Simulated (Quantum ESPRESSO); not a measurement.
The system is DyTe.

```
Dy Te
1.0
     4.10402    0.00000    0.00000
    -2.05201    3.55418    0.00000
     0.00000    0.00000    4.00532
Dy Te
1 1
Direct
  0.00000 0.00000 0.00000
  0.66667 0.33333 0.50000
```

The cell comes from a database or a generator and needn't be the stable form of this composition.

A run of Quantum ESPRESSO 7.5 on this cell left the log below. Logs are shortened: lines on timing, memory, paths and dates and some standing lists are left out, and cuts for length are marked.

```text
This program is part of the open-source Quantum ESPRESSO suite
     for quantum simulation of materials; please cite
         "P. Giannozzi et al., J. Phys.:Condens. Matter 21 395502 (2009);
         "P. Giannozzi et al., J. Phys.:Condens. Matter 29 465901 (2017);
         "P. Giannozzi et al., J. Chem. Phys. 152 154105 (2020);
     in publications or presentations arising from this work. More details at

     file Dy.paw.z_20.atompaw.wentzcovitch.v1.2.upf: wavefunction(s)  6S 0P 5D 0D 4F 0F renormalized

     IMPORTANT: XC functional enforced from input :
     Exchange-correlation= PBESOL
                           (   1   4  10   8   0   0   0)
     Any further DFT definition will be discarded
     Please, verify this is what you really want

     G-vector sticks info
     --------------------
     sticks:   dense  smooth     PW     G-vecs:    dense   smooth      PW
     Sum        1813     913    295                61443    21815    3843

     Using Slab Decomposition

     bravais-lattice index     =            0
     lattice parameter (alat)  =       7.7555  a.u.
     unit-cell volume          =     394.2595 (a.u.)^3
     number of atoms/cell      =            2
     number of atomic types    =            2
     number of electrons       =        26.00
     number of Kohn-Sham states=           23
     kinetic-energy cutoff     =      55.0000  Ry
     charge density cutoff     =     440.0000  Ry
     scf convergence threshold =      8.0E-08
     mixing beta               =       0.3000
     number of iterations used =           12  plain     mixing
     Exchange-correlation= PBESOL
                           (   1   4  10   8   0   0   0)
     Hubbard projectors: atomic
     Hubbard parameters of DFT+U (Dudarev formulation) in eV:
     U(Dy-4f) =  8.0000

     Internal variables: lda_plus_u =T, lda_plus_u_kind = 0

     Internal variables: orbital_resolved =F, hub_pot_fix =F, apply_U = F

     celldm(1)=   7.755466  celldm(2)=   0.000000  celldm(3)=   0.000000
     celldm(4)=   0.000000  celldm(5)=   0.000000  celldm(6)=   0.000000

     crystal axes: (cart. coord. in units of alat)
               a(1) = (   1.000000   0.000000   0.000000 )
               a(2) = (  -0.500000   0.866025   0.000000 )
               a(3) = (   0.000000   0.000000   0.975950 )

     reciprocal axes: (cart. coord. in units 2 pi/alat)
               b(1) = (  1.000000  0.577350 -0.000000 )
               b(2) = (  0.000000  1.154701  0.000000 )
[... 159 lines left out ...]
       0.156 -0.093  0.738  0.328 -0.216 -0.151 -0.495
      -0.242 -0.019 -0.600  0.514 -0.135 -0.213 -0.503
       0.939  0.102 -0.283 -0.005 -0.122  0.043 -0.108
       0.101 -0.963 -0.079 -0.010 -0.043 -0.173  0.158
       0.018  0.085  0.050  0.629 -0.431  0.154  0.621
       0.150 -0.011  0.073  0.476  0.856 -0.027  0.109
     occupation matrix ns (before diag.):
       0.950 -0.002 -0.025  0.068 -0.204  0.020  0.007
      -0.002  0.695  0.257 -0.033 -0.076 -0.013 -0.051
[... 71 lines left out ...]
     total energy              =    -795.42464475 Ry
     estimated scf accuracy    <       0.12469713 Ry

[... 45 further cycles ...]
     iteration # 56     ecut=    55.00 Ry     beta= 0.30
     Davidson diagonalization with overlap
     ethr =  1.65E-09,  avg # of iterations =  1.0

     total energy              =    -795.41708930 Ry
     estimated scf accuracy    <       0.00000033 Ry
[... 57 lines left out ...]
     iteration # 65     ecut=    55.00 Ry     beta= 0.30
     Davidson diagonalization with overlap
     ethr =  3.71E-10,  avg # of iterations =  1.9

     End of self-consistent calculation

     =================== HUBBARD OCCUPATIONS ===================
     ------------------------ ATOM    1 ------------------------
     Tr[ns(  1)] =   9.91209
     eigenvalues:
       0.003  0.003  0.988  0.990  0.991  0.991  0.991
     eigenvectors (columns):
       0.001 -0.002  0.995 -0.000  0.065 -0.070  0.004
      -0.032 -0.044 -0.031  0.003 -0.475 -0.877 -0.035
       0.043 -0.031 -0.090 -0.001  0.873 -0.472  0.055
      -0.956  0.285 -0.002  0.039  0.052 -0.008  0.017
      -0.285 -0.956  0.002  0.014  0.012  0.053 -0.038
       0.002 -0.041  0.000  0.000 -0.065 -0.002  0.997
       0.041  0.002  0.000  0.999  0.000  0.002 -0.000
     occupation matrix ns (before diag.):
       0.988  0.000  0.000  0.002 -0.001 -0.000 -0.000
       0.000  0.988  0.000 -0.018 -0.050 -0.002  0.001
[... 220 lines left out ...]
   -33.4447 -10.1223 -10.0282  -9.9667  -0.1290   6.7115   6.9910   8.2937
     8.7700   8.8049   8.9247   9.0171   9.3257  11.3033  14.2270  15.6679
    15.7618  15.8320  15.9040  16.9102  17.7146  17.8466  18.0921

     the Fermi energy is    10.4019 ev

!    total energy              =    -795.41708721 Ry
     estimated scf accuracy    <       0.00000006 Ry
     smearing contrib. (-TS)   =      -0.00000000 Ry
     internal energy E=F+TS    =    -795.41708721 Ry

     The total energy is F=E-TS. E is the sum of the following terms:
     one-electron contribution =    -201.49991978 Ry
     hartree contribution      =     112.89719004 Ry
     xc contribution           =     -42.13747639 Ry
     ewald contribution        =    -193.22830625 Ry
     Hubbard energy            =       0.03227876 Ry
     one-center paw contrib.   =    -471.48085359 Ry

     convergence has been achieved in  65 iterations

     Forces acting on atoms (cartesian axes, Ry/au):

     atom    1 type  1   force =     0.00002940    0.00006789    0.00005084
     atom    2 type  2   force =    -0.00002940   -0.00006789   -0.00005084

     Total force =     0.000127     Total SCF correction =     0.000247
     SCF correction compared to forces is large: reduce conv_thr to get better values

=------------------------------------------------------------------------------=
   JOB DONE.
=------------------------------------------------------------------------------=
```

Question: Write the input and the command behind it.

Answer: Single point with PBEsol+U, no spin polarisation. The files as run (others can give the same):

pw.in
```
&CONTROL
  calculation = 'scf'
  prefix = 'pwscf'
  outdir = './tmp'
  pseudo_dir = './pseudo'
  tprnfor = .true.
  disk_io = 'nowf'
/
&SYSTEM
  ibrav = 0
  nat = 2
  ntyp = 2
  ecutwfc = 55
  ecutrho = 440
  nbnd = 23
  input_dft = 'pbesol'
  occupations = 'smearing'
  smearing = 'gaussian'
  degauss = 0.00367493
  nosym = .true.
  starting_ns_eigenvalue(1,1,1) = 0
  starting_ns_eigenvalue(2,1,1) = 0
  starting_ns_eigenvalue(3,1,1) = 0.5
  starting_ns_eigenvalue(4,1,1) = 1
  starting_ns_eigenvalue(5,1,1) = 1
  starting_ns_eigenvalue(6,1,1) = 1
  starting_ns_eigenvalue(7,1,1) = 1
/
&ELECTRONS
  conv_thr = 8d-08
  electron_maxstep = 120
  mixing_beta = 0.3
  mixing_ndim = 12
/
ATOMIC_SPECIES
Dy   162.5000 Dy.paw.z_20.atompaw.wentzcovitch.v1.2.upf
Te   127.6000 Te_pbe_v1.uspp.F.UPF
CELL_PARAMETERS angstrom
   4.1040159500    0.0000000000    0.0000000000
  -2.0520079800    3.5541820700    0.0000000000
   0.0000000000    0.0000000000    4.0053162400
ATOMIC_POSITIONS crystal
Dy     0.0000000000    0.0000000000    0.0000000000
Te     0.6666666667    0.3333333333    0.5000000000
K_POINTS automatic
4 4 4 0 0 0
HUBBARD {atomic}
U Dy-4f 8.0
```

Potentials or basis: SSSP 1.3 efficiency PBE.
Launch:
```sh
$ OMP_NUM_THREADS=1 pw.x -in pw.in > pw.out
```

Caveat: the k mesh is coarse (spacing up to 0.44 Å⁻¹), so the values aren't converged; spin-orbit coupling is left out, which moves the levels of the heavy elements.

Run time: the PBEsol+U single point behind this (2 atoms in its input) took 5.7 min of wall time on one thread of Arm Neoverse V1. The host was shared with other jobs, which can slow a run.
